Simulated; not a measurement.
# Rb₂PdI₅: input and output

input.yaml

```yaml
crystal:
  lattice:
    - [-0.018321, 5.67537, 5.683325]
    - [5.658704, -0.034428, 5.699432]
    - [5.626312, 5.659085, -0.002036]
  atoms:
    - { symbol: Pd, position: [0.0074, 0.986142, 0.010482], spin: 1.0 }
    - { symbol: Rb, position: [0.235597, 0.263637, 0.225895] }
    - { symbol: Rb, position: [0.763878, 0.719717, 0.739492] }
    - { symbol: I, position: [0.764961, 0.267023, 0.240207] }
    - { symbol: I, position: [0.245667, 0.792249, 0.191173] }
    - { symbol: I, position: [0.203586, 0.809853, 0.745025] }
    - { symbol: I, position: [0.733959, 0.256611, 0.742686] }
    - { symbol: I, position: [0.258862, 0.201497, 0.73727] }
kpoints:
  mp_grid: { grid: [3, 3, 3], shift: [0.5, 0.5, 0.5] }
magnetization:
  spin_polarized: true
scf:
  occupations: { method: fermi_dirac }
  lower_state_search: "off"
  max_iter: 200
hamiltonian:
  pseudopotentials: { kind: paw }
  xc: r2scan
basis:
  ecutwfc: 500
  fft_grid_basis: typed
output:
  forces: true
  stress: true
  eigenvalues: true
  bader: true
  populations: true
  elf: true
  write_potential: true
  volumetric_format: npy
  dos:
    e_range: [-12, 8]
    de: 0.05
    projected: { site_lists: { I: [I], Pd: [Pd], Rb: [Rb] } }
checkpoint:
  read: saved_state
```

The run starts from an earlier solution of this cell. No atom carries over 0.3 μB, and the net moment is 0.83 μB a cell; the state need not be the lowest.

Output (shortened):

```
Pseudopotentials: kind: paw
Pseudopotential: Pd, paw, valence charge 18, recommended cutoff 500 eV (meta_gga), Pd.paw
Pseudopotential: Rb, paw, valence charge 9, recommended cutoff 500 eV (meta_gga), Rb.paw
Pseudopotential: I, paw, valence charge 17, recommended cutoff 500 eV (meta_gga), I.paw
Functional definition: r2SCAN
  exchange = r2scan_x(k0 = k0, k1 = k1, a1 = a1)
  correlation = r2scan_c
Crystal: 8 atoms, lattice volume = 365.746 Å³
Basis set: ecut = 500 eV, 9329 PW (Γ), exchange–correlation on 240×240×240 points (64 copies of the dense FFT grid, shifted against one another)
Bands: 74, of which v1, the nominal top of the filled ones, is band 61 counted from 1 (60 counted from 0)
Symmetry: 1 space group operations
Space group: P1 (ITA 1), of the structure as read, at distance tolerance 7.2e-5 Å
Magnetic group: BNS 1.1 (UNI 1), of the structure as read, at distance tolerance 7.2e-5 Å
k-points: 14 of 27 (time reversal used)
Initial density: read from a saved state, or passed on in memory by an earlier SCF of this step, an earlier step, the calling program or the single point that the run made first
Starting moments: Σ|m| = 1 μB on 1 of 8 sites; this step starts from the density that it was given
Functional: x = r2scan, c = r2scan; τ floored in thin density (d = 2e-4 eV/Å³)
SCF iter   1: F=-51188.0129 eV  Δρ=3.30e-3  dr2=7.44e-3  dr2_τ=8.89e-4  dr2_m=3.00e-3  M=0.836 μB ∫|m|=0.935 μB
SCF iter   2: F=-51188.0235 eV  Δρ=2.35e-3  dr2=3.36e-3  dr2_τ=2.30e-2  dr2_m=1.56e-3  M=0.836 μB ∫|m|=0.930 μB  κ⁻¹=1.0e0(r=1)
SCF iter   3: F=-51188.0289 eV  Δρ=8.59e-4  dr2=8.45e-4  dr2_τ=4.89e-4  dr2_m=6.31e-6  M=0.833 μB ∫|m|=0.926 μB  κ⁻¹=3.6e-1(r=2)
SCF iter   4: F=-51188.0302 eV  Δρ=2.88e-4  dr2=2.19e-4  dr2_τ=4.67e-5  dr2_m=2.03e-6  M=0.834 μB ∫|m|=0.927 μB  κ⁻¹=1.6e-1(r=3)
SCF iter   5: F=-51188.0304 eV  Δρ=9.73e-5  dr2=4.21e-5  dr2_τ=6.26e-6  dr2_m=2.56e-7  M=0.834 μB ∫|m|=0.927 μB  κ⁻¹=1.8e-2(r=4)
SCF iter   6: F=-51188.0305 eV  Δρ=3.79e-5  dr2=8.96e-6  dr2_τ=7.71e-7  dr2_m=8.90e-8  M=0.834 μB ∫|m|=0.927 μB  κ⁻¹=4.0e-3(r=5)
SCF iter   7: F=-51188.0305 eV  Δρ=1.23e-5  dr2=1.21e-6  dr2_τ=4.05e-8  dr2_m=2.01e-8  M=0.834 μB ∫|m|=0.927 μB
SCF iter   8: F=-51188.0305 eV  Δρ=8.72e-6  dr2=6.03e-7  dr2_τ=2.07e-8  dr2_m=3.73e-9  M=0.834 μB ∫|m|=0.928 μB  κ⁻¹=1.0e0(r=1)
SCF iter   9: F=-51188.0305 eV  Δρ=4.54e-6  dr2=2.65e-7  dr2_τ=8.36e-9  dr2_m=3.99e-9  M=0.835 μB ∫|m|=0.928 μB  κ⁻¹=4.7e-1(r=2)
SCF iter  10: F=-51188.0305 eV  Δρ=1.20e-6  dr2=1.51e-8  dr2_τ=3.59e-10  dr2_m=4.84e-10  M=0.835 μB ∫|m|=0.928 μB  κ⁻¹=3.3e-2(r=3)
SCF iter  11: F=-51188.0305 eV  Δρ=3.79e-7  dr2=1.25e-9  dr2_τ=2.14e-11  dr2_m=8.25e-11  M=0.835 μB ∫|m|=0.928 μB
Magnetization: 0.8346 μB (60.9173 up, 60.0827 down)
Absolute magnetization: 0.9281 μB (∫|ρ↑−ρ↓|, with the PAW one-centre terms)
Spin contamination: 0.0188 ħ² per cell (⟨S²⟩ above its minimum at these occupations)
Per-site moments (μB) at R_I (Å): [(0.2518, 0.9883), (-2.423e-5, 1.5308), (-0.0002, 1.5806), (0.0108, 1.1947), (0.0348, 0.9883), (0.0410, 1.0421), (0.0090, 1.2692), (0.2018, 1.1054)]
Free energy (F): -51188.0305 eV
Harris-Foulkes:  -51188.0305 eV  (|F-HF|=3.06e-9)
Internal energy: -51187.9590 eV  (E = F + TS)
E sigma→0 (E₀):  -51187.9947 eV
Entropy (-TS):   -0.0714 eV (-8.931 meV/atom)
Fermi energy:    4.0923 eV
--- Per-component energies (eV) ---
  E_band       = -2729.1589
  E_kinetic    = 1845.1802
  E_local      = -17994.0388  (includes V_loc(G=0)·N_el)
  E_nonlocal   = 108.6181
  E_hartree    = 8513.4942
  E_xc         = -1013.2950
  E_vxc        = -1232.3264  (∫ρ·V_xc dr)
  E_paw        = -33234.6016  (= ΣΔE_a)
  E_vpaw       = -2558.8876  (= ΣTr[D̂ρ^β])
  E_aug_tail   =  0.0000  (compensation charges beyond the density's cutoff)
  E_vtau       = 75.3052  (kinetic-family band-sum trace: ∫τ·v_τ [+ j·A + Jᵃ·Aᵃ] dr)
  E_ewald      = -9412.9353
  E_core_change = -0.3807  (= ΣΔE_core)
  E_smearing   = -0.0714  (= −TS)
--- Forces (eV/Å), atoms counted from 1 ---
  atom   1  Pd     1.5860    -3.5722     0.2629
  atom   2  Rb     0.0049     0.0358     0.1085
  atom   3  Rb     0.0226    -0.0245     0.0498
  atom   4  I     -0.6944    -0.0687    -0.3327
  atom   5  I     -0.0756     2.9886    -0.4559
  atom   6  I     -1.5854     0.1737    -0.8566
  atom   7  I      0.3551     0.7443    -0.2619
  atom   8  I      0.3869    -0.2771     1.4859
--- Stress (GPa, compression-positive) ---
        0.7954       0.0234       0.1610
        0.0234       2.2215       0.2335
        0.1610       0.2335       0.6678
  P = ⅓ Tr σ = 1.2282 GPa (12.282 kbar)
--- Löwdin populations: 8 sites ---
  site symbol       q [e]    m [muB]
     0     Pd     17.0959     0.2462
     1     Rb      8.2795     0.0005
     2     Rb      8.2810     0.0000
     3      I     17.4880     0.0144
     4      I     17.3192     0.0939
     5      I     17.3239     0.0883
     6      I     17.4999     0.0124
     7      I     17.3100     0.3638
  spilling = 0.0033 (of n_electrons = 121.0000)
```

Absolute energies hang on the potentials; compare differences alone.

Origin: a cell with a point defect, so it need not be a known compound. Caveats: the k mesh is coarse if the cell is a metal; atoms or cell far from equilibrium.

Run time: the run behind this (8 atoms in its input) took 4.7 min (wall time) on one thread (processor not recorded). The program was a development build.
